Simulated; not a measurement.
The base level is DFT PBE, scalar-relativistic, plane waves, PAW. Cutoff 420 eV, Γ-centred meshes of about 0.25 Å⁻¹ or finer for metals and 0.3 Å⁻¹ for insulators (2π included), Gaussian smearing. No spin polarisation.

Structures of Y2Be2Te3S2, relaxed with PBE:

A.

```
Y Be Te S
1.0
     4.06522   -4.34495    0.00000
     4.06522    4.34495    0.00000
     0.00000    0.00000    6.27957
Y Be Te S
2 2 3 2
Cartesian
  2.0326 2.1725 0.0000
  2.0326 -2.1725 0.0000
  4.0652 3.3608 3.1398
  4.0652 -3.3608 3.1398
  2.0326 2.1725 3.1398
  2.0326 -2.1725 3.1398
  0.0000 0.0000 0.0000
  4.0652 0.0000 3.1398
  4.0652 0.0000 0.0000
```

B.

```
Y Be Te S
1.0
    -2.79161    2.79161    6.91428
     2.79161   -2.79161    6.91428
     2.79161    2.79161   -6.91428
Y Be Te S
2 2 3 2
Cartesian
  0.0000 2.7916 0.0000
  2.7916 0.0000 0.0000
  0.0000 0.0000 3.3530
  0.0000 0.0000 10.4756
  2.7916 0.0000 3.4571
  0.0000 2.7916 3.4571
  0.0000 0.0000 6.9143
  0.0000 0.0000 12.4720
  0.0000 0.0000 1.3566
```

With PBE the energies per atom relative to A are: B −326 meV.

**Question.** Does r2SCAN, as single points on these cells at 500 eV, keep the order?

**Answer.** The order stays B < A.

```json
{"cell": "A", "group": "Cmmm", "coarse PBE screen (meV/atom, to 10)": "0", "PBE, fine mesh (meV/atom)": "0", "r2SCAN at the PBE cell (meV/atom)": "0", "r2SCAN pressure (GPa)": "0.0", "gap PBE (eV)": "0.00", "gap r2SCAN (eV)": "0.00"}
{"cell": "B", "group": "I4/mmm", "coarse PBE screen (meV/atom, to 10)": "-360", "PBE, fine mesh (meV/atom)": "-326", "r2SCAN at the PBE cell (meV/atom)": "-361", "r2SCAN pressure (GPa)": "0.1", "gap PBE (eV)": "0.00", "gap r2SCAN (eV)": "0.00"}
```

Energies count from A, gaps are read on the mesh, and pressure is positive in compression.

Spin–orbit coupling, which can matter for Te, is left out. With atoms moved at random, B (by 0.31 eV/atom) fell into a lower structure. A had no clear such test and can be a saddle point.

Wall-clock times, where recorded: r2SCAN single point (2 runs, 9 atoms), 2.6 to 2.7 min each on one thread; PBE cell relaxation (2 runs, 9 atoms), 7.8 to 8.1 min each on one thread; PBE phonon run, 25 min on 3 threads. They ran on Arm Neoverse N1. Launch command of the longest: `dft run input.yaml --threads 3 --pin off --max-ram 7680MiB --backend cpu --events-out ev --progress --plain --runs-dir out`. Each time covers all that its run computed. The hosts were shared, so the times are rough. The program was a development build.
